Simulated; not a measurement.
The calculation used DFT PBE, scalar-relativistic, plane waves, PAW. Settings: cutoff 420 eV, Γ-centred meshes spaced at most about 0.3 Å⁻¹, and about 0.25 Å⁻¹ or finer for metals (2π included), Gaussian smearing. No spin polarisation.

Each guess is relaxed in cell and atoms at zero pressure, on a coarse mesh first where it starts far from rest and then on a converged one. The steps can't lower the symmetry of the start, but it can rise. Energies are static (0 K, no zero-point motion).

Two unrelaxed guesses for Bi4O:

A.

```yaml
crystal:
  lattice:
    - [5.07220, 0.00000, 0.00000]
    - [0.00000, 5.07220, 0.00000]
    - [0.00000, 0.00000, 5.07220]
  atoms:
    - { symbol: Bi, position: [0.50000, 0.00000, 0.00000] }
    - { symbol: Bi, position: [0.00000, 0.50000, 0.00000] }
    - { symbol: Bi, position: [0.00000, 0.00000, 0.50000] }
    - { symbol: Bi, position: [0.50000, 0.50000, 0.50000] }
    - { symbol: O, position: [0.00000, 0.00000, 0.00000] }
```

B.

```yaml
crystal:
  lattice:
    - [5.04027, 0.00000, 0.00000]
    - [0.00000, 5.04027, 0.00000]
    - [0.00000, 0.00000, 5.04027]
  atoms:
    - { symbol: Bi, position: [0.25000, 0.25000, 0.25000] }
    - { symbol: Bi, position: [0.75000, 0.75000, 0.25000] }
    - { symbol: Bi, position: [0.75000, 0.25000, 0.75000] }
    - { symbol: Bi, position: [0.25000, 0.75000, 0.75000] }
    - { symbol: O, position: [0.00000, 0.00000, 0.00000] }
```

Task: Do they relax into the same structure? If not, which is lower?

Result: No. A ends lower, by 11 meV/atom. A: Pm-3m at 26.1 Å³/atom → Pm-3m at 26.2 Å³/atom; B: P-43m at 25.6 Å³/atom → P-43m at 27.7 Å³/atom. Counting Bi atoms around O (those within 1.25 times the shortest such distance or 1.15 times the sum of covalent radii, 1.27 where that leaves under three; the shortest distance is added where it exceeds 1.18 times the sum of covalent radii), the end of A has O 6 from 2.5 Å and the end of B has O 4. End of A. Conventional cell: a = 5.079 Å. Bi on a site of symmetry 4/mmm is surrounded by 2 O at 2.54 Å and 12 Bi at 3.59 Å; Bi on a site of symmetry m-3m has 12 Bi at 3.59 Å; O has 6 Bi at 2.54 Å. End of B. Conventional cell: a = 5.172 Å. Bi has 1 O at 2.36 Å and 12 Bi at 3.46–3.86 Å; O has 4 Bi at 2.36 Å.

Ends held by symmetry can be saddle points. For metals, differences of a few meV/atom aren't resolved. These runs have no spin–orbit coupling, which can matter for Bi.
